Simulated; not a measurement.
**Li2SiPbS4: a short molecular-dynamics run**

Aim: set Li2SiPbS4 (a distorted structure, 8 atoms, not relaxed) in motion for 20 steps of 0.5 fs at constant energy, with velocities drawn for 600 K, and see how temperature, energy and positions respond.

All numbers below are computed with an electronic-structure code (DFT PBE, plane waves, PAW, scalar-relativistic, no spin polarisation).

The cell holds 8 atoms (Li2PbS4Si): a = 5.887 Å, b = 6.103 Å, c = 6.037 Å, α = 115.36°, β = 113.36°, γ = 97.93°.

Structure file:

```
Li Pb Si S
1.0
    -3.08954    3.20506    3.85152
     3.27464   -3.22068    4.01924
     3.21335    3.34449   -3.86457
Li Pb Si S
2 1 1 4
Cartesian
  -0.1194 3.1536 1.8393
  3.6863 0.0579 2.2319
  0.5169 0.0693 3.8095
  3.4994 2.9648 3.8462
  1.2706 1.6124 1.1491
  -1.8620 2.2031 2.4921
  1.9445 2.0641 4.7589
  2.1327 4.4499 2.5710
```

The structure above is the start of the run; the results belong to its end.

```
                             quantity                                     value
                               length                        20 steps of 0.5 fs
     temperature, first and last step                            600 and 2909 K
             temperature, second half          mean 2323 K, from 1627 to 2909 K
        potential energy, second half              -195 meV/atom from the start
   largest change of the total energy                             0.21 meV/atom
mean square displacement, second half  Si 0.024, Li 0.015, S 0.003, Pb 0.000 Å²
```

**Reading.** The temperature starts at 600 K and averages 2323 K in the second half, where it still rises, from 1627 to 2909 K; the start was no minimum (force components up to 8.0 eV/Å), and the potential energy that it sheds (195 meV/atom) turns into motion. The total energy strays from its start by at most 0.21 meV/atom, 0.1 % of the mean kinetic energy, which is good for a step of 0.5 fs. No atom gets farther than 0.22 Å from its start, with the drift of the whole removed, against a typical distance of 2.1 Å between sites at the start. 10 fs on 8 atoms is far too short and small for converged averages.

Q: Write an input and a launch command for the first run that leads to these results.

The input that was used; it is not the only one that fits:

The input, input.yaml:

```yaml
crystal:
  lattice:
    - [-3.089538, 3.205055, 3.851519]
    - [3.27464, -3.220678, 4.019241]
    - [3.213353, 3.344493, -3.864573]
  atoms:
    - { symbol: Li, position: [0.717863, 0.200843, 0.448386] }
    - { symbol: Li, position: [0.271459, 0.832979, 0.559322] }
    - { symbol: Pb, position: [0.493224, 0.548434, 0.076192] }
    - { symbol: Si, position: [0.923283, 0.996463, 0.961251] }
    - { symbol: S, position: [0.385699, 0.329851, 0.430115] }
    - { symbol: S, position: [0.666002, 0.020393, 0.040113] }
    - { symbol: S, position: [0.911058, 0.876363, 0.587998] }
    - { symbol: S, position: [0.996124, 0.628404, 0.981048] }
kpoints:
  mp_grid: { grid: [3, 3, 3] }
magnetization:
  spin_polarized: false
scf:
  occupations: { method: fermi_dirac, width: 0.1 }
hamiltonian:
  pseudopotentials: { kind: paw }
  xc: pbe
basis:
  ecutwfc: 420
md:
  timestep: 0.5
  n_steps: 20
  ensemble: nve
  temperature: 600.0
  initial_velocities: maxwell_boltzmann
  seed: 466782
```

Run with:

```console
> dft run input.yaml --threads 2 --pin off --max-ram 2560MiB --backend cpu --events-out ev --progress --plain --runs-dir out
```

The run behind this (8 atoms in its input) took 24 s on 2 threads of Intel Xeon Platinum 8559C (Emerald Rapids). The host was shared, and the program was a development build.
